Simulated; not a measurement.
## Abstraction of Cl: C2H5ClSi2 + C4H9 → C2H5Si2 + C4H9Cl

Species: C2H5ClSi2 `[SiH3]C#C[SiH2]Cl`, singlet; C4H9 (1-butyl radical) `[CH2]CCC`, doublet; C2H5Si2 `[SiH2]C#C[SiH3]`, doublet; C4H9Cl (1-chlorobutane) `CCCCCl`, singlet. A radical takes Cl: the energy is the difference in strength between the Si–Cl bond broken and the C–Cl bond made.

Shapes, held fixed at every level: PBE0-D4/def2-TZVP. Flexible molecules stand in one conformer, not always the lowest. Programs: an electronic-structure code. Electronic energies: no zero-point or thermal term.

```json
{"level": "HF/def2-SVP", "kind": "Hartree–Fock", "ΔE (kJ/mol)": "+116.8", "core time (sum over the molecules)": "–"}
{"level": "HF/def2-TZVPP", "kind": "Hartree–Fock", "ΔE (kJ/mol)": "+122.3", "core time (sum over the molecules)": "–"}
{"level": "SPW92/def2-TZVPP", "kind": "LDA", "ΔE (kJ/mol)": "+56.7", "core time (sum over the molecules)": "26 s"}
{"level": "B3LYP-D4/def2-TZVPP", "kind": "global hybrid", "ΔE (kJ/mol)": "+89.3", "core time (sum over the molecules)": "89 s"}
{"level": "wB97M-V/def2-TZVPP", "kind": "range-separated hybrid", "ΔE (kJ/mol)": "+94.8", "core time (sum over the molecules)": "3.3 min"}
{"level": "wB97X-V/def2-TZVPP", "kind": "range-separated hybrid", "ΔE (kJ/mol)": "+93.0", "core time (sum over the molecules)": "2.5 min"}
{"level": "B2PLYP/def2-TZVPP", "kind": "double hybrid", "ΔE (kJ/mol)": "+94.3", "core time (sum over the molecules)": "1.8 min"}
```

B2PLYP/def2-TZVPP gives ΔE = +94.3 kJ/mol; the levels span +56.7 to +122.3. The median of the levels is +94.3. No measured value is set beside it here. Spin contamination: C2H5Si2 (⟨S²⟩ up to 0.88). Open shells run unrestricted unless RO is named. Core time is wall time times threads, on shared x86 and Arm servers, and rough.

Cost: 30 timed runs behind this (inputs of 9 to 14 atoms) took 0.85 s to 2.7 min of wall time each (median 8.8 s), on 2 to 4 threads of Arm Neoverse V1 or Intel Xeon 6975P-C (where recorded), plus one NVIDIA H100 GPU for one of the runs. Of these: B3LYP-D4/def2-TZVPP single point (4 runs, 9 to 14 atoms), 3.3 to 10 s each on 2 to 4 threads; PBE0-D4/def2-TZVP vibrational analysis (2 runs, 13 to 14 atoms), 2 to 2.7 min each on 4 threads. This isn't a like-for-like benchmark. Some hosts and some GPUs were shared, and the program was a development build.
